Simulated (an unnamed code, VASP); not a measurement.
Cr in VASP and in the unnamed code

The input INCAR:

```
PREC     = Accurate       # precision mode
ENCUT    = 520            # plane-wave cutoff, eV
EDIFF    = 1E-6           # SCF threshold, eV
ISMEAR   = -1             # smearing method
SIGMA    = 0.1            # smearing width, eV
LREAL    = F              # projectors in reciprocal space
LASPH    = T              # aspherical terms in the spheres
NELM     = 60             # most SCF steps
ALGO     = Normal         # electronic algorithm
ISIF     = 2              # what is computed and relaxed
LWAVE    = F              # write WAVECAR
LCHARG   = F              # write CHGCAR
GGA      = RP             # functional
NBANDS   = 12             # bands
```

KPOINTS

```
Automatic mesh
0
Gamma
  25 25 25
```

POSCAR

```
Cr
1.0
   -1.3948413651      1.3948413651      1.3948413651
    1.3948413651     -1.3948413651      1.3948413651
    1.3948413651      1.3948413651     -1.3948413651
Cr
1
Direct
    0.0000000000      0.0000000000      0.0000000000
```

Input for the unnamed code:

```yaml
crystal:
  lattice:
    - [-1.3948413651, 1.3948413651, 1.3948413651]
    - [1.3948413651, -1.3948413651, 1.3948413651]
    - [1.3948413651, 1.3948413651, -1.3948413651]
  atoms:
    - { symbol: Cr, position: [0.0, 0.0, 0.0] }
hamiltonian:
  xc: rpbe
  pseudopotentials:
    kind: paw
    paw:
      Cr: "pseudopotentials/Cr.paw"
basis:
  ecutwfc: 420
  fft_grid_basis: typed
kpoints:
  mp_grid: { grid: [25, 25, 25], shift: [0, 0, 0] }
magnetization:
  spin_polarized: false
scf:
  occupations: { method: fermi_dirac, width: 0.1 }
output:
  stress: true
```

Alike in both runs: task single point; functional RPBE; k mesh 25 × 25 × 25; occupations fermi-dirac, width 0.1 eV; no spin polarisation.

|  | VASP | unnamed code |
| --- | --- | --- |
| version | VASP 6.6.1 | unnamed code |
| potentials or method | VASP PAW PBE potentials, release 64 (Cr_pv) | plane waves (420 eV) with PAW, scalar-relativistic |
| plane-wave cutoff (eV) | 520 | 420 |
| valence electrons in the cell | 12 | 14 |

```csv
,VASP,unnamed code,unnamed code less VASP
pressure (GPa),23.6,24.1,+0.50
```

The two sets of potentials don't hold the same shells in valence.

Caveats: so large a pressure means that the cell lies far from this level's equilibrium, or that cutoff or potentials fall short (VASP); the potentials were made for another functional, which shifts forces and pressure (VASP); the run has no spin polarisation. Spin polarisation is off, so any magnetic state and its effect on volume and gap are missing.
